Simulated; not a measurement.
A relaxed cell of LiBH4 is given with its symmetry left out. The cell was found from a structure generator's guess, not taken from experiment.

Computed with an electronic-structure code, DFT PBE, scalar-relativistic, plane waves, PAW. Cutoff 420 eV, Γ-centred mesh, Gaussian smearing, no spin polarisation.

```
CELL_PARAMETERS angstrom
8.86851 0.00000 0.00000
0.00000 3.43163 3.37924
0.00000 -3.43163 3.37924
ATOMIC_POSITIONS crystal
Li 0.15052 0.77965 0.42241
Li 0.84948 0.42241 0.77965
Li 0.65052 0.92241 0.27965
Li 0.34948 0.27965 0.92241
B 0.60899 0.14400 0.70721
B 0.39101 0.70721 0.14400
B 0.10899 0.20721 0.64400
B 0.89101 0.64400 0.20721
H 0.36338 0.94627 0.22001
H 0.12262 0.18422 0.39251
H 0.19497 0.04530 0.76047
H 0.01714 0.71301 0.13360
H 0.63662 0.22001 0.94627
H 0.98286 0.13360 0.71301
H 0.80503 0.76047 0.04530
H 0.87738 0.39251 0.18422
H 0.69497 0.26047 0.54530
H 0.62262 0.89251 0.68422
H 0.51714 0.63360 0.21301
H 0.86338 0.72001 0.44627
H 0.48286 0.21301 0.63360
H 0.37738 0.68422 0.89251
H 0.30503 0.54530 0.26047
H 0.13662 0.44627 0.72001
```

Energies over the elements count from the elements' standard structures at the same level (H₂ as a molecule), with no fitted energy shifts.

Question: What space group does it have?

Answer: Aea2 (No. 41). Conventional cell: a = 8.869 Å, b = 6.863 Å, c = 6.758 Å. Li has 3 H at 1.85–1.97 Å, 3 H at 2.09–2.28 Å and 1 B at 2.33 Å; around B lie 4 H at 1.22–1.23 Å and 1 Li at 2.33 Å; H on its first site is surrounded by 1 B at 1.23 Å, 3 H at 2.01–2.03 Å and 2 Li at 2.17–2.28 Å; H on its second site has 1 B at 1.22 Å and 1 Li at 1.97 Å; 2 more sites not described.

Question: How far does it lie from the elements in energy?

Answer: −0.311 eV/atom. It lies below the elements, which doesn't yet make it stable against other compounds or structures.

Question: Is it a metal?

Answer: No, the gap on the 4×6×6 mesh is 6.20 eV.

Question: From what recipe could a structure generator have reached it?

Answer: One such recipe: 4-connected net, bridging atoms on its edges, bridges bent (Aea2, No. 41). Other recipes can lead to the same cell.

The last run used a 4×6×6 mesh (in the run's order of axes) for its 24-atom cell and Gaussian smearing of 0.02 eV. Kohn–Sham gaps at this level usually fall short of measured ones. With hydrogen, zero-point motion can shift formation energies by some tens of meV/atom. A later test with randomly moved atoms ended 8 meV/atom lower on a coarse mesh, in P1 at a loose tolerance, which is no clear verdict on its stability.

Wall times with 24 atoms in the input, where recorded: PBE single point, 8.1 s; PBE cell relaxation (2 runs), 2.8 to 17 min each. They ran on one thread of Arm Neoverse V1. Launch command: `dft run input.yaml --threads 1 --pin off --max-ram 2560MiB --backend cpu --events-out ev --progress --plain --runs-dir out`. The times give a sense of scale, and aren't a controlled comparison. The hosts were shared, so the times are rough. The program was a development build.
